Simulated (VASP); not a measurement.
A run of VASP 6.6.1 is set up as follows.

File INCAR:

```
  PREC = Accurate
  ENCUT = 520
  EDIFF = 1E-6
  ISMEAR = 0
  SIGMA = 0.03
  LREAL = F
  LASPH = T
  NELM = 120
  ALGO = Fast
  ISIF = 2
  LWAVE = F
  LCHARG = F
  LDIPOL = T
  IDIPOL = 3
  DIPOL = 0.5 0.5 0.500
  GGA = PE
  IBRION = 2
  NSW = 90
  EDIFFG = -0.01
  KPAR = 2
```

The input KPOINTS:

```
Automatic mesh
0
Gamma
  8 8 1
```

File POSCAR:

```
CaO
1.0
    3.4209260200      0.0000000000      0.0000000000
    0.0000000000      3.4209260200      0.0000000000
    0.0000000000      0.0000000000     16.4189600000
Ca O
2 2
Direct
    0.0000000000      0.0000000000      0.4263363800
    0.5000000000      0.5000000000      0.5736636200
    0.5000000000      0.5000000000      0.4263363800
    0.0000000000      0.0000000000      0.5736636200
```

Potentials or basis: VASP PAW PBE potentials, release 64 (Ca_sv, O).

Command:

```bash
$ cat potpaw_PBE.64/Ca_sv/POTCAR potpaw_PBE.64/O/POTCAR > POTCAR
$ mpirun -np 2 vasp_std > vasp.out
```

(1) Predict the energy gained by relaxing.

(2) Predict the band gap on the k mesh.

Answers

(1) 7.4 meV/atom.

(2) 2.59 eV, direct.

Cost: the PBE relaxation behind this (4 atoms in its input) needed 1.9 min on 2 MPI ranks of AMD EPYC 9R14 (Zen 4). The host was shared, so the time is rough.
